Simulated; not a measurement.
Theory: DFT PBE, scalar-relativistic, plane waves, PAW. Settings: cutoff 420 eV, Γ-centred meshes spaced at most about 0.3 Å⁻¹ (2π included), Gaussian smearing. No spin polarisation.

All energies are static (0 K, no zero-point motion).

Two relaxed structures of Be2ZnO3:

A.

```cif
data_structure
_symmetry_space_group_name_H-M 'Cmc2_1'
_symmetry_Int_Tables_number 36
_cell_length_a 8.7202
_cell_length_b 5.0118
_cell_length_c 4.6336
_cell_angle_alpha 90.000
_cell_angle_beta 90.000
_cell_angle_gamma 90.000
_cell_volume 202.51
loop_
_atom_site_label
_atom_site_type_symbol
_atom_site_symmetry_multiplicity
_atom_site_Wyckoff_symbol
_atom_site_fract_x
_atom_site_fract_y
_atom_site_fract_z
_atom_site_occupancy
Be1 Be 8 b 0.67381 0.16008 0.50494 1
Zn1 Zn 4 a 0.00000 0.82000 0.99559 1
O1 O 8 b 0.69216 0.14359 0.86468 1
O2 O 4 a 0.00000 0.21614 0.92947 1
```

B.

```cif
data_structure
_symmetry_space_group_name_H-M 'P3m1'
_symmetry_Int_Tables_number 156
_cell_length_a 2.8691
_cell_length_b 2.8691
_cell_length_c 7.2568
_cell_angle_alpha 90.000
_cell_angle_beta 90.000
_cell_angle_gamma 120.000
_cell_volume 51.73
loop_
_atom_site_label
_atom_site_type_symbol
_atom_site_symmetry_multiplicity
_atom_site_Wyckoff_symbol
_atom_site_fract_x
_atom_site_fract_y
_atom_site_fract_z
_atom_site_occupancy
Be1 Be 1 b 0.33333 0.66667 0.36122 1
Be2 Be 1 c 0.66667 0.33333 0.66078 1
Zn1 Zn 1 a 0.00000 0.00000 0.01571 1
O1 O 1 b 0.33333 0.66667 0.58427 1
O2 O 1 c 0.66667 0.33333 0.88119 1
O3 O 1 a 0.00000 0.00000 0.28683 1
```

Question: Which is lower in energy, and by how much?

Answer: A is lower, by 125 meV/atom. A has Be and Zn ordered on wurtzite sites, space group Cmc2_1 (No. 36), 8.4 Å³/atom and a gap of 3.75 eV on its mesh; B has Be and Zn ordered on zinc blende sites, space group P3m1 (No. 156), 8.6 Å³/atom and a gap of 2.44 eV. Counting O atoms around Be and Zn (those within 1.25 times the shortest such distance or 1.15 times the sum of covalent radii; a plus sign parts nearer from farther groups; a slash parts the counts of unlike sites), A has Be 4, Zn 4 and B has Be 1+3/4, Zn 4. Both come from invented guesses.

Kohn–Sham gaps at this level usually fall short of measured ones. Cells relaxed within their symmetry can be saddle points.
